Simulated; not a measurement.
Cs3Sb built on the BiF3 prototype, relaxed with r2SCAN, was run in a plane-wave code under altered settings. All numbers are computed, without spin polarisation but where a row says otherwise.

```
CELL_PARAMETERS angstrom
0.00000 4.60729 4.60729
4.60729 0.00000 4.60729
4.60729 4.60729 0.00000
ATOMIC_POSITIONS crystal
Cs 0.25000 0.25000 0.25000
Cs 0.75000 0.75000 0.75000
Cs 0.50000 0.50000 0.50000
Sb 0.00000 0.00000 0.00000
```

The base run's other keys:
```yaml
kpoints:
  mp_grid: { grid: [2, 2, 2] }
hamiltonian:
  xc: hse06
scf:
  occupations: { method: fixed }
  n_extra_bands: 5
```

It takes 14 iterations with 3839 plane waves at 420 eV and 3 k points, and leaves a mean stress of +0.26 GPa. The gap over this mesh is 1.305 eV.

Outcomes, with energy and stress as changes against the base:
```tsv
setting	outcome	ΔF (meV/atom)	Δ mean stress (GPa)	gap on the mesh (eV)	iterations
PBE hybrid, exx coeff 1.0, omega 0.2078 1/Å	converged	–	-0.8	3.467	19
PBE hybrid, exx coeff 0.05, unscreened	converged	–	+0.2	0.932	11
basis.xc_grid: 3	converged	0.0	0.0	1.305	14
basis.ecutwfc: 600	converged	-0.5	0.0	1.305	14
```
A dash marks a value that wasn't obtained or can't be compared. Stress is positive in compression. The base's mesh is coarse for a hybrid, so its own values aren't converged.

- PBE hybrid, exx coeff 1.0, omega 0.2078 1/Å. That is 100 % exact exchange, screened with ω = 0.2078 1/Å, against HSE06's 25 % screened at 0.208 1/Å. The mean stress moves by -0.8 GPa and the gap on the mesh by +2.162 eV (to 3.467). Totals of different functionals aren't comparable. The program warns that on this mesh the truncation of the exchange isn't bounded, so part of the change can be an error of the mesh.
- PBE hybrid, exx coeff 0.05, unscreened. That is 5 % exact exchange, at all ranges, against HSE06's 25 % screened at 0.208 1/Å. The mean stress moves by +0.2 GPa and the gap on the mesh by -0.373 eV (to 0.932). Totals of different functionals aren't comparable.

Within 1 meV an atom, 0.1 GPa and 0.005 eV of the base stay: basis.xc_grid: 3; basis.ecutwfc: 600.

No spin-orbit coupling is included; it can move band edges with weight on the heavy atoms by tenths of an eV.

The program warns that its thresholds are loose for a hybrid's stress.

The meshes of the hybrids are coarse, so their gaps aren't converged to the digits shown.

Time and hardware: 5 timed runs behind this (inputs of 4 atoms) needed 7.3 to 14 s of wall time each (median 8.3 s), on 4 threads (processor not recorded). For example: HSE06 single point, 8.2 s. Launch command: `dft run input.yaml --threads 4 --pin off --max-ram 3686MiB --backend cpu --events-out ev --progress --plain --runs-dir out`. The program was a development build.
